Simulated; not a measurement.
# Run, SrSnI

input.yaml

```yaml
crystal:
  lattice:
    - [4.710128, -0.000421, 0.019668]
    - [-0.000421, 4.707483, 0.036848]
    - [0.038022, 0.071235, 9.121852]
  atoms:
    - { symbol: Sr, position: [0.957484, 0.486182, 0.196895] }
    - { symbol: Sr, position: [0.496991, 0.958367, 0.791461] }
    - { symbol: Sn, position: [0.989352, 0.974641, 0.00536] }
    - { symbol: Sn, position: [0.501219, 0.506573, 0.011591] }
    - { symbol: I, position: [0.068401, 0.547091, 0.681347] }
    - { symbol: I, position: [0.493736, 0.993408, 0.279877] }
kpoints:
  mp_grid: { grid: [4, 4, 2], shift: [0.0, 0.5, 0.5] }
magnetization:
  spin_polarized: false
scf:
  occupations: { method: fermi_dirac }
  lower_state_search: "off"
  max_iter: 200
hamiltonian:
  pseudopotentials: { kind: paw }
  xc: pbe
basis:
  ecutwfc: 420
  fft_grid_basis: typed
output:
  forces: true
  stress: true
  eigenvalues: true
  populations: true
  elf: true
  write_potential: true
  volumetric_format: npy
  dos:
    e_range: [-12, 8]
    de: 0.05
    projected: { site_lists: { I: [I], Sn: [Sn], Sr: [Sr] } }
checkpoint:
  read: saved_state
```

The saved state is an earlier solution for the same cell, perhaps on another mesh. 

Parts of the output:

```
SCF iter   1: F=—  Δρ=4.04e-4  dr2=4.23e-4
SCF iter   2: F=—  Δρ=2.21e-4  dr2=1.14e-4
SCF iter   3: F=—  Δρ=8.60e-5  dr2=2.49e-5
SCF iter   4: F=—  Δρ=2.62e-5  dr2=4.27e-6
SCF iter   5: F=—  Δρ=1.08e-5  dr2=8.14e-7
SCF iter   6: F=—  Δρ=5.09e-6  dr2=2.02e-7
SCF iter   7: F=-34164.1589 eV  Δρ=2.33e-6  dr2=1.91e-8
Free energy (F): -34164.1589 eV
Harris-Foulkes:  -34164.1589 eV  (|F-HF|=8.76e-9)
Internal energy: -34163.9762 eV  (E = F + TS)
E sigma→0 (E₀):  -34164.0676 eV
Entropy (-TS):   -0.1827 eV (-30.442 meV/atom)
Fermi energy:    8.8019 eV
--- Per-component energies (eV) ---
  E_band       = -1114.1054
  E_kinetic    = 1259.1558
  E_local      = -8683.6104  (includes V_loc(G=0)·N_el)
  E_nonlocal   = 157.7512
  E_hartree    = 4278.9471
  E_xc         = -1375.3047
  E_vxc        = -783.3199  (∫ρ·V_xc dr)
  E_paw        = -23292.7729  (= ΣΔE_a)
  E_vpaw       = -1621.9725  (= ΣTr[D̂ρ^β])
  E_aug_tail   =  0.0000  (compensation charges beyond the density's cutoff)
  E_ewald      = -6508.1422
  E_smearing   = -0.1827  (= −TS)
--- Forces (eV/Å), atoms counted from 1 ---
  atom   1  Sr     1.4883    -0.5231     4.2051
  atom   2  Sr     0.6418     1.6698    -2.6112
  atom   3  Sn     0.2858     0.4776    -0.9959
  atom   4  Sn    -1.3867    -0.6987    -1.2864
  atom   5  I     -0.8195    -0.8280    -0.9910
  atom   6  I     -0.2098    -0.0977     1.6793
--- Stress (GPa, compression-positive) ---
        7.9895       1.1702       2.3262
        1.1702       7.8523      -1.7071
        2.3262      -1.7071      14.4291
  P = ⅓ Tr σ = 10.0903 GPa (100.903 kbar)
--- Löwdin populations: 6 sites ---
  site symbol       q [e]
     0     Sr      8.3213
     1     Sr      8.3539
     2     Sn     14.7984
     3     Sn     14.7983
     4      I     17.5086
     5      I     17.3506
  spilling = 0.0106 (of n_electrons = 82.0000)
```

Origin: a cell with some sites substituted, so it need not be a known compound. Caveats: many states at the Fermi level without spin polarisation, so a magnetic state may lie lower; the k mesh is coarse if the cell is a metal; atoms or cell far from equilibrium.

Run time: the run behind this (6 atoms in its input) needed 24 s of wall time on 2 threads (processor not recorded). The program was a development build.
